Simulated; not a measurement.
# OsSb₂ (CdI2-type structure)

Computed with an electronic-structure code (plane waves, PAW, 420 eV cutoff): PBE, scalar-relativistic, no spin polarisation, 10×10×6 k-mesh, Gaussian smearing of 0.05 eV; PAW files: the program's generated set soft_2.

```
Os Sb
1.0
     3.70908    0.00000    0.00000
    -1.85454    3.21215    0.00000
     0.00000    0.00000    5.88885
Os Sb
1 2
Cartesian
  0.0000 0.0000 0.0000
  0.0000 2.1414 1.6157
  1.8545 1.0707 4.2731
```

This is a trial structure; measured cells of the compound in the Crystallography Open Database are in space group Pnnm.

Path: Γ–M–K–Γ–A–L–H–A | L–M | H–K, with Γ = (0.000, 0.000, 0.000), M = (0.500, 0.000, 0.000), K = (0.333, 0.333, 0.000), A = (0.000, 0.000, 0.500), L = (0.500, 0.000, 0.500), H = (0.333, 0.333, 0.500) in reciprocal vectors of the calculation's cell.

Bands as a text map, energy in eV from the Fermi level (dashes), each leg drawn with the same width:
```
  3.71 |          * *   *              *       *       *     *        * *  
  3.43 |*            * *  *  **       * *     *     **      *            * 
  3.14 | *   *     *  *    **  *         *****       ***  **  *        *  *
  2.86 |*           *  * **  **        *              **       *        *  
  2.57 | **   *         **     **     *                 *       *        * 
  2.29 | **    **********   *    *** ***              ***        **       *
  2.00 |                         *  *   *                *                 
  1.71 |   *           *          *                   *                    
  1.43 |           ***     *       *    **                                 
  1.14 |  * *     *   *    *        *     *          *   *               **
  0.86 |     *       *               *    ***        *    ***           *  
  0.57 |     *   *  *     *                ***      *   * ****         *   
  0.29 |   *  * *  *   * *                    **   *         **      **    
  0.00 |------**--*-----*-*-----------***--**--******-----***********------
 -0.29 |    *  *****    *                ******     * **  *********        
 -0.57 |     ***    ****                  *  ******* ***        ***********
 -0.86 |      **         *            *  *                       **        
 -1.14 |***  *  *    **   ********   * **      *    *   *                 *
 -1.43 |*****       *  **   **************      *       **               * 
 -1.71 |  *      * *       *        * *   *****  ***   * *****     *    *  
 -2.00 |     *   **      **                    ***  ***       **    ****   
 -2.29 |   *  *********** *                           *         ***   *****
 -2.57 |   **** *  *** *               ***           *        ***    *     
 -2.86 |*** ****        **********************      * ************* *      
 -3.14 |  *    ****        **        **    *********  *** **     ***       
 -3.43 |   *  *  * *     **        **   *       *  *     *                 
 -3.71 |    *     ***   **            *                *        *          
 -4.00 |     *      ** **         *    *         *   *         *           
        Γ      M      K      Γ      A      L      H      AL       MH      K
```

(1) By these bands, is it a metal or an insulator, and if it has a gap, where are the band edges on this path?

Answer:

(1) A metal: bands cross the Fermi level.

Run time: 28 s on 2 threads of Arm Neoverse V1, with other jobs on the host, peak memory 0.54 GiB.

For elements this heavy, spin–orbit coupling would shift levels and gaps; it isn't included here.
